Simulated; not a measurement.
**Rb2S: the cell at several levels of theory**

The task here is to estimate one member of a computed series from the others.

The runs shown are made with an electronic-structure code. PAW datasets, plane waves, zero pressure. Spin-unpolarised throughout; all numbers are computed.

### The cell

It is cubic, Fm-3m (No. 225); conventional cell a = 7.425 Å, 34.12 Å³ an atom. Around S lie 8 Rb at 3.22 Å; around Rb lie 4 S at 3.22 Å.

Coordinates:

```cif
data_structure
_symmetry_space_group_name_H-M 'Fm-3m'
_symmetry_Int_Tables_number 225
_cell_length_a 7.4253
_cell_length_b 7.4253
_cell_length_c 7.4253
_cell_angle_alpha 90.000
_cell_angle_beta 90.000
_cell_angle_gamma 90.000
_cell_volume 409.40
loop_
_atom_site_label
_atom_site_type_symbol
_atom_site_symmetry_multiplicity
_atom_site_Wyckoff_symbol
_atom_site_fract_x
_atom_site_fract_y
_atom_site_fract_z
_atom_site_occupancy
S1 S 4 a 0.00000 0.00000 0.00000 1
Rb1 Rb 8 c 0.25000 0.75000 0.75000 1
```

The first run:

Contents of input.yaml:

```yaml
crystal:
  lattice:
    - [0.0, 3.7126670718, 3.7126670718]
    - [3.7126670718, 0.0, 3.7126670718]
    - [3.7126670718, 3.7126670718, 0.0]
  atoms:
    - { symbol: S, position: [0.0, 0.0, 0.0] }
    - { symbol: Rb, position: [0.25, 0.25, 0.25] }
    - { symbol: Rb, position: [0.75, 0.75, 0.75] }
kpoints:
  mp_grid: { grid: [6, 6, 6] }
hamiltonian:
  xc: pbe
scf:
  occupations: { method: fermi_dirac, width: 0.02 }
relax:
  f_tol: 0.005
  cell: {}
```

The run is started by

```
dft run input.yaml --threads 2 --pin off --max-ram 2211MiB --backend cpu --events-out ev --progress --plain --runs-dir out
```

Among the steps run: Relaxing with PBE; Relaxation with r2SCAN; Relaxing with PBEsol; Relaxing with LDA; Relaxation with HSE06.

One table of the session follows, with a row left open; its other results are not shown here.

```
 level  a (Å)  volume (Å³/atom)
   PBE  7.835            40.074
r2SCAN  7.769            39.076
PBEsol  7.674            37.662
   LDA  7.527            35.543
 HSE06      ?                 ?
```

Estimate the missing values for HSE06.

As computed: a (Å): 7.776; volume (Å³/atom): 39.181. In the column «a (Å)» it lies between r2SCAN (7.769) and PBE (7.835).

In words: From the start to the first minimum the volume moved by +17.5 %. LDA gives the smallest cell and PBE the largest; they differ by 12.7 % in volume, a mean of 4.1 % in length. The meshes differ: PBE 6×6×6, r2SCAN 6×6×6, PBEsol 6×6×6, LDA 6×6×6, HSE06 4×4×4.

Wall times with 3 atoms in the input: PBE relaxation, 5.7 s; LDA relaxation, 5.8 s; PBEsol relaxation, 6.5 s; r2SCAN relaxation, 14 s; HSE06 relaxation, 43 s. They ran on 2 threads of Intel Xeon Platinum 8375C (Ice Lake). This isn't a like-for-like benchmark. The hosts were shared, and the program was a development build.
